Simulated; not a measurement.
## Al3Pd on several prototypes: a ranking of structure types by relaxed energy

Run with an electronic-structure code through its Python package.

The script, `al3pd_prototypes.py`:
```python
import warnings

import dft as az
import numpy as np
import spglib


def fe3al(A, B, a):
    return (
        az.Lattice.fcc(a)
        .space_group(225)
        .atom(A, (0, 0, 0))
        .atom(B, (0.5, 0.5, 0.5))
        .atom(B, (0.25, 0.25, 0.25))
        .primitive()
    )


def reo3(a_site, b_site, a):
    return (
        az.Lattice.cubic(a)
        .space_group(221)
        .atom(a_site, (0, 0, 0))
        .atom(b_site, (0.5, 0, 0))
    )


def cu3au(first, second, a):
    return (
        az.Lattice.cubic(a)
        .space_group(221)
        .atom(first, (0, 0, 0))
        .atom(second, (0, 0.5, 0.5))
    )


def compute(name, crystal, relax=True):
    calc = crystal.calculation()
    calc = calc.functional("pbe").basis(450)
    calc = calc.kpoints(spacing=0.27)
    calc = calc.occupations("cold", width=0.05).stress()
    calc = calc.band_table()
    if relax:
        calc = calc.relax(force_tolerance=0.01, cell=True)
    return calc.run(threads=1)

def bulk_modulus(name, outcome, step=0.02):
    # B = -V dP/dV from the pressures of two uniformly scaled cells, atoms held at their fractions
    pressure = []
    for factor in (1 - step, 1.0, 1 + step):
        cell = az.Crystal(lattice=az.Lattice.of(outcome.lattice.cell_ang * factor ** (1 / 3)))
        for site in outcome.report["lattice"]["sites"]:
            cell = cell.atom(site["symbol"], site["position_frac"])
        pressure.append(np.trace(compute(name, cell, relax=False).report["stress_gpa"]) / 3)
    slope, bend = (pressure[0] - pressure[2]) / (2 * step), abs(pressure[0] + pressure[2] - 2 * pressure[1])
    # a jump of mesh or basis between the cells shows as a kink: no modulus then
    return float(slope) if bend < 12 * step**2 * abs(slope) + 0.15 and abs(pressure[1]) < 1.5 else float("nan")


def space_group(outcome):
    sites = outcome.report["lattice"]["sites"]
    kinds = sorted({site["symbol"] for site in sites})
    cell = (outcome.lattice.cell_ang, [site["position_frac"] for site in sites], [kinds.index(site["symbol"]) for site in sites])
    return spglib.get_spacegroup(cell, symprec=0.01)


def volume_per_atom(outcome):
    return abs(np.linalg.det(outcome.lattice.cell_ang)) / len(outcome.lattice.sites)


def pressure_gpa(outcome):
    return float(np.trace(outcome.report["stress_gpa"]) / 3)


def main() -> None:
    warnings.simplefilter("ignore", az.DeckWarning)

    phases = {}
    phases["Fe3Al"] = fe3al("Pd", "Al", 6.27)
    phases["ReO3"] = reo3("Pd", "Al", 4.31)
    phases["Cu3Au"] = cu3au("Pd", "Al", 3.95)

    done = {name: compute(name, crystal) for name, crystal in phases.items()}

    energy = {name: o.report["energy_sigma0_ev"] / len(o.lattice.sites) for name, o in done.items()}
    lowest = min(energy.values())
    rows = [(name, len(o.lattice.sites), 1000 * (energy[name] - lowest), space_group(o), volume_per_atom(o), pressure_gpa(o), bulk_modulus(name, o)) for name, o in done.items()]
    rows.sort(key=lambda row: row[2])
    print("     phase       atoms  dE (meV/atom)  space group  V (A^3/atom)     P (GPa)     B (GPa)")
    for row in rows:
        print(f"{str(row[0]):>10}  {row[1]:10d}  {row[2]:13.1f}  {str(row[3]):>11}  {row[4]:12.3f}  {row[5]:10.2f}  {row[6]:10.0f}")


if __name__ == "__main__":
    main()
```

```console
$ python al3pd_prototypes.py
     phase       atoms  dE (meV/atom)  space group  V (A^3/atom)     P (GPa)     B (GPa)
     Cu3Au           4            0.0  Pm-3m (221)        15.553        0.00         108
     Fe3Al           4          116.1  Fm-3m (225)        15.705       -0.02         101
      ReO3           4          421.7  Pm-3m (221)        26.887        0.01          59
```

For the metals among these phases the mesh is modest: differences between phases can be off by up to 40 meV an atom. Pressure is positive in compression. The cells are built on prototypes, so most aren't the phase found in nature. Rows bear the name of their start, and a relaxation keeps or raises the symmetry. Differences under about 40 meV an atom lie within the error of mesh and functional. Finished in 40 s on 1 thread of Arm Neoverse V2 (shared host), peak memory 0.46 GiB.

(Lines on the test bed's own set-up are left out of the output.)
